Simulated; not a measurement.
All numbers below come from an electronic-structure code, DFT PBE, scalar-relativistic, plane waves, PAW. Settings: cutoff 420 eV, Γ-centred meshes spaced at most about 0.3 Å⁻¹, and about 0.25 Å⁻¹ or finer for metals (2π included), Gaussian smearing. No spin polarisation.

Each guess is relaxed in cell and atoms at zero pressure, on a coarse mesh first where it starts far from rest and then on a converged one. The steps can't lower the symmetry of the start, but it can rise. Energies are static (0 K, no zero-point motion).

Two unrelaxed guesses for Al2Cl:

A.

```yaml
crystal:
  lattice:
    - [3.11450, 0.00000, 0.00000]
    - [-1.55725, 2.69723, 0.00000]
    - [0.00000, 0.00000, 5.95001]
  atoms:
    - { symbol: Al, position: [0.66667, 0.33333, 0.30490] }
    - { symbol: Al, position: [0.33333, 0.66667, 0.69510] }
    - { symbol: Cl, position: [0.00000, 0.00000, 0.00000] }
```

B.

```yaml
crystal:
  lattice:
    - [0.00000, 4.05922, 4.05922]
    - [4.05922, 0.00000, 4.05922]
    - [4.05922, 4.05922, 0.00000]
  atoms:
    - { symbol: Al, position: [0.12500, 0.12500, 0.12500] }
    - { symbol: Al, position: [0.62500, 0.12500, 0.12500] }
    - { symbol: Al, position: [0.12500, 0.62500, 0.12500] }
    - { symbol: Al, position: [0.12500, 0.12500, 0.62500] }
    - { symbol: Cl, position: [0.50000, 0.50000, 0.50000] }
    - { symbol: Cl, position: [0.75000, 0.75000, 0.75000] }
```

Question: Do they relax into the same structure? If not, which is lower?

Answer: No. A ends lower, by 217 meV/atom. A: P-3m1 at 16.7 Å³/atom → P-3m1 (anti-cadmium iodide type) at 18.5 Å³/atom; B: Fd-3m at 22.3 Å³/atom → Fd-3m at 21.9 Å³/atom. Counting Cl atoms around Al (those within 1.25 times the shortest such distance or 1.15 times the sum of covalent radii; the shortest distance is added where it is long for a bond), the end of A has Al 3 from 2.8 Å and the end of B has Al 6 from 3.3 Å. End of A. Conventional cell: a = 3.116 Å, c = 6.599 Å. Al has 3 Cl at 2.80 Å, 3 Al at 2.92 Å and 6 Al at 3.12 Å; Cl has 6 Al at 2.80 Å and 6 Cl at 3.12 Å. End of B. Conventional cell: a = 8.068 Å. Al has 6 Al at 2.85 Å and 6 Cl at 3.34 Å; around Cl lie 12 Al at 3.34 Å and 4 Cl at 3.49 Å (long contacts).

Ends held by symmetry can be saddle points. Neither end is the lowest form computed: that has space group P4/nmm (No. 129) and lies 150 meV/atom below the better end. In P-3m1 an odd number of electrons in the primitive cell allows no gap without spin; a larger cell or a magnetic state could open one. Some candidate types were left out of the draw beforehand, so a known form may be missing.
